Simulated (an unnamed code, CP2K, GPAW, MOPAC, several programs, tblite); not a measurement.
## Many methods on one cell: Ga4As3P (ordering on zincblende)

Ga4As3P, ordered on the zincblende lattice (I-42m) with 8 atoms a cell, relaxed with r2SCAN in the unnamed code, was computed with several methods. It is tetragonal, I-42m (No. 121); a = 5.612 Å, c = 11.221 Å in the conventional setting, 22.09 Å³ an atom. P is surrounded by 4 Ga at 2.38 Å; Ga is surrounded by 1 P at 2.38 Å and 3 As at 2.44–2.46 Å; As is surrounded by 4 Ga at 2.44 Å; As is surrounded by 4 Ga at 2.46 Å. All values are calculated for a non-magnetic cell, which may be hypothetical.

```
P Ga As
1.0
    -2.80589    2.80589    5.61063
     2.80589   -2.80589    5.61063
     2.80589    2.80589   -5.61063
P Ga As
1 4 3
Direct
  0.00000 0.00000 0.00000
  0.63332 0.63332 0.51236
  0.87903 0.36668 0.00000
  0.12097 0.12097 0.48764
  0.36668 0.87903 0.00000
  0.25000 0.75000 0.50000
  0.50000 0.50000 0.00000
  0.75000 0.25000 0.50000
```

Gaps and times are for a single point on this cell; volume and bulk modulus come from each method's own relaxation or energy curve at fixed shape, which is too stiff where a cell has free coordinates or axes. Times are rough, from shared hosts (Arm Neoverse V2), and each method has its own mesh and cell size. A double dagger marks a value from a curve with shape and coordinates held. PM6 (MOPAC): levels, charges or heat of formation failed a check of plausibility, so no values are given. PM6 (MOPAC), PM7 (MOPAC), GFN1-xTB (tblite), GFN2-xTB (tblite) treat a cluster of cells at its zone centre, which samples few k points: where these miss a band edge, the gap comes out too large for that reason alone. Gaps from k meshes are read at a limited set of points (mesh, symmetry points, PBE's band edges), so each method's own least gap may be somewhat smaller. xTB and the PM methods were fitted mostly to molecules, and can miss a solid's gap by electronvolts. Minimal bases can be far off for gaps. GLLB-SC's gap includes the derivative discontinuity. d marks a direct gap, i an indirect one (no mark: not told apart), a dash a value that wasn't computed or didn't pass its checks.

```json
{"method": "light PBE (260 eV, its own mesh)", "kind": "light plane-wave", "gap (eV)": "0.76 d", "own volume (Å³/atom)": "–", "bulk modulus (GPa)": "–", "atoms computed": "8", "processor time": "4.8 s"}
{"method": "GFN1-xTB (tblite)", "kind": "tight binding", "gap (eV)": "0.65", "own volume (Å³/atom)": "–", "bulk modulus (GPa)": "–", "atoms computed": "64", "processor time": "–"}
{"method": "GFN2-xTB (tblite)", "kind": "tight binding", "gap (eV)": "2.64", "own volume (Å³/atom)": "–", "bulk modulus (GPa)": "–", "atoms computed": "64", "processor time": "–"}
{"method": "PM6 (MOPAC)", "kind": "semi-empirical", "gap (eV)": "–", "own volume (Å³/atom)": "–", "bulk modulus (GPa)": "–", "atoms computed": "64", "processor time": "–"}
{"method": "PM7 (MOPAC)", "kind": "semi-empirical", "gap (eV)": "5.64", "own volume (Å³/atom)": "24.01‡", "bulk modulus (GPa)": "107‡", "atoms computed": "64", "processor time": "–"}
{"method": "PBE/SZV (CP2K)", "kind": "small basis", "gap (eV)": "1.07 d", "own volume (Å³/atom)": "24.05‡", "bulk modulus (GPa)": "67‡", "atoms computed": "8", "processor time": "–"}
{"method": "PBE", "kind": "semilocal", "gap (eV)": "0.79 d", "own volume (Å³/atom)": "22.95", "bulk modulus (GPa)": "65‡", "atoms computed": "8", "processor time": "37 s"}
{"method": "GLLB-SC (GPAW)", "kind": "model potential", "gap (eV)": "1.45", "own volume (Å³/atom)": "–", "bulk modulus (GPa)": "–", "atoms computed": "8", "processor time": "–"}
{"method": "PBE/DZVP (CP2K)", "kind": "small basis", "gap (eV)": "0.77 d", "own volume (Å³/atom)": "23.30‡", "bulk modulus (GPa)": "63‡", "atoms computed": "8", "processor time": "–"}
{"method": "r2SCAN", "kind": "semilocal", "gap (eV)": "1.29 d", "own volume (Å³/atom)": "22.09", "bulk modulus (GPa)": "76‡", "atoms computed": "8", "processor time": "79 s"}
```

Against r2SCAN (1.29 eV) the nearest gap at the points sampled is that of GLLB-SC (GPAW) (+0.16 eV) and the farthest that of PM7 (MOPAC) (+4.34 eV). r2SCAN is only a yardstick of convenience: semilocal gaps usually lie below measured ones, which GLLB-SC and hybrids aim to mend.

Volumes against r2SCAN's: PBE +3.9 %.

Spin-orbit coupling is left out.
